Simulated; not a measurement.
Theory: DFT PBE, scalar-relativistic, plane waves, PAW. All cells share a 420 eV cutoff and Γ-centred k meshes spaced about 0.3 Å⁻¹ or finer (0.25 for metals, 2π included). No spin polarisation.

Temperature and zero-point effects are left out.

Two forms of AlGa3N2 were relaxed alike.

A. Space group P3m1 (No. 156), trigonal, a = 3.220 Å, c = 9.357 Å. Al has 4 N at 1.89–1.95 Å; Ga on its first site has 3 N at 1.99 Å and 1 Ga at 2.50 Å; Ga on its second site is surrounded by 1 N at 1.97 Å and 3 Ga at 2.53 Å; Ga on its third site has 4 Ga at 2.50–2.53 Å; N on its first site has 1 Al at 1.89 Å and 3 Ga at 1.99 Å; 1 more site not described.

B. Space group P-3m1 (No. 164), trigonal, a = 3.173 Å, c = 9.468 Å. Al has 6 N at 2.07 Å; Ga on a site of symmetry 3m has 1 N at 1.80 Å and 3 Ga at 2.68 Å; around Ga on a site of symmetry -3m lie 6 Ga at 2.68 Å and 6 Ga at 3.17 Å; N has 1 Ga at 1.80 Å and 3 Al at 2.07 Å.

Question: Which would you expect to be lower, and how large is the difference?

Answer: A is lower, by 0.34 eV/atom. A has space group P3m1 (No. 156), 14.0 Å³/atom and no gap on its mesh; B has space group P-3m1 (No. 164), 13.8 Å³/atom and no gap. Counting N atoms around Al and Ga (those within 1.25 times the shortest such distance or 1.15 times the sum of covalent radii; a plus sign parts nearer from farther groups; the shortest distance is added where it is long for a bond; a slash parts the counts of unlike sites), A has Al 4, Ga 1/3/3+3 from 3.7 Å and B has Al 6, Ga 1/6 from 4.2 Å. Both come from trial cells of a structure search.

Trial moments fell under 0.15 μB along the way in P3m1 and P-3m1; another start might hold them. A has imaginary phonons (to 87i cm⁻¹), so it is a saddle point at this level. Other cells relaxed within their symmetry can be saddle points.

Wall-clock times, where recorded: PBE single point (4 runs, 6 atoms), 9.2 to 18 s each on one thread; PBE cell relaxation (2 runs, 6 atoms), 2.1 min each on one thread; PBE phonon run, 18 min on 3 threads. They ran on Intel Xeon at 2.7 GHz. Launch command of the longest: `dft run input.yaml --threads 3 --pin off --max-ram 7680MiB --backend cpu --events-out ev --progress --plain --runs-dir out`. The times give a sense of scale, and aren't a controlled comparison. The hosts were shared with other jobs. The program was a development build.
